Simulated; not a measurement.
## Re, bcc: geometry optimisation

These are results of an electronic-structure code, DFT, PBE, plane waves (420 eV) with PAW, scalar-relativistic, not measurements.

k-point mesh 14×14×14, Fermi-Dirac smearing 0.1 eV, no spin polarisation. Cell and atoms relax.

Starting structure:

```
Re
1.0
    -1.54368    1.54368    1.54368
     1.54368   -1.54368    1.54368
     1.54368    1.54368   -1.54368
Re
1
Direct
  0.00000 0.00000 0.00000
```

The pressure at the start is 9.4 GPa. By how much does the volume change?

From 14.71 to 15.09 Å³ per atom, 2.6 %. The final cell has a = 3.113 Å.

How much energy does the relaxation gain?

10.8 meV per atom.

Run time: the PBE relaxation behind this took 7.7 s of wall time on one thread (processor not recorded). The program was a development build.
